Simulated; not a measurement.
An input (plane waves, PAW) for BaC2 (CaC2-type structure) that has something wrong with it:

```yaml
crystal:
  lattice:
    - [-2.1961852013, 2.1961852013, 3.6180970293]
    - [2.1961852013, -2.1961852013, 3.6180970293]
    - [2.1961852013, 2.1961852013, -3.6180970293]
  atoms:
    - { symbol: Ba, position: [0.0, 0.0, 0.0] }
    - { symbol: C, position: [0.4127280779, 0.4127280779, 0.0] }
    - { symbol: C, position: [0.5872719221, 0.5872719221, 0.0] }
basis:
  ecutwfc: "20 eV"
  ecutrho_ratio: 4
kpoints:
  mp_grid: { grid: [12, 12, 12] }
hamiltonian:
  xc: pbe
scf:
  occupations: { method: gaussian, width: 0.05 }
  max_iter: 100
output:
  forces: true
  stress: true
```

Launched as:
```sh
dft run input.yaml --threads 2 --pin off --max-ram 2662MiB --backend cpu --events-out ev --progress --plain --runs-dir out
```

**Question.** What is wrong with it?

**Answer.** A cutoff far too low. Against the sound input: basis.ecutwfc: 420 → "20 eV" (the cap on iterations is only a precaution).

What the program printed:

```
Error: inconsistent input (basis.ecutwfc, kpoints): the smallest per-k basis holds n_pw = 8 plane waves (k-point 132, counted from 0 among those solved) but the deck needs at least 10 band(s) per channel, and no run solves more bands than the smallest per-k basis has plane waves; raise basis.ecutwfc until the smallest per-k basis, which caps the automatic band count, holds at least 10 plane waves
```

The input was refused before any iteration. It ran for 0.06 s on 2 threads of Arm Neoverse V1, on a shared host, peak memory 0.071 GiB. The run before the change (PBE, 420 eV, 12×12×12 mesh) gave:

```tsv
run	P (GPa)	gap on the mesh (eV)	cell moment (μB)	largest force component (eV/Å)
sound	0.0	1.63	–	0.002
```

The structure was built from a prototype; whether the compound forms in it isn't claimed.

Of that run: Semilocal functionals underestimate band gaps, commonly by a third or more.
